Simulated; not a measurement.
**What DFT gives for LiSO3F**

```xyz
12
Lattice="6.2320 -0.4398 -0.1027 0.5180 5.7640 0.9467 -0.5730 -0.0638 5.1385" Properties=species:S:1:pos:R:3 pbc="T T T"
Li    3.2789    3.3768    3.3891
Li    3.5736    1.0041    0.3216
S     5.3526    1.2262    3.6179
S     0.4635    4.0903    4.1316
O     1.5205    4.0458    1.4530
O     1.3145    0.4209    3.4146
O     5.5898   -0.2010    1.6013
O     5.0651    4.6121    5.6791
F     3.5493    4.2109    0.7541
F     5.0097    2.8686    1.4746
O     1.5199    1.9033    1.8247
O     0.9724    0.4409    0.2753
```

The numbers come from plane-wave PAW DFT: PBE, no spin polarisation, 420 eV, 3×3×4 (shifted by 0.5, 0, 0 steps) k points, fermi-dirac occupations (width 0.1 eV). Nothing was relaxed.

Q: Which atom feels the largest force, and which way?

A: The largest is on F10: 2.35 eV/Å, components (0.15, -1.87, 1.40). It makes 139° with the line to a nearest neighbour, F9 at 2.11 Å, pointing away from it.

Q: What is the formation energy?

A: 0.78 eV an atom against the elements' usual phases (free molecules for gases, crystals otherwise, with no correction for O₂ or N₂), so at this geometry it isn't bound against them. Relaxing would lower it.

Q: Is there a gap?

A: It is a metal on this mesh, though the bands barely overlap, with about 11 states/eV a cell as the mean within 0.25 eV of the Fermi level, mostly O p (67 %) and S p (18 %).

Q: Is the cell too large or too small?

A: The pressure is -13.2 GPa (compression positive), so with the atoms held at these fractions the cell would first shrink; the forces are large, so a full relaxation may end otherwise. The principal stresses -18.6, -15.4, -5.7 GPa differ, so its shape would change too.

Origin: a disordered cell, so it need not be a known compound. Caveats: many states at the Fermi level without spin polarisation, so a magnetic state may lie lower; the k mesh is coarse if the cell is a metal; atoms or cell far from equilibrium.

Timing: the run behind this (12 atoms in its input) took 9.4 s (wall time) on 2 threads (processor not recorded). The program was a development build.
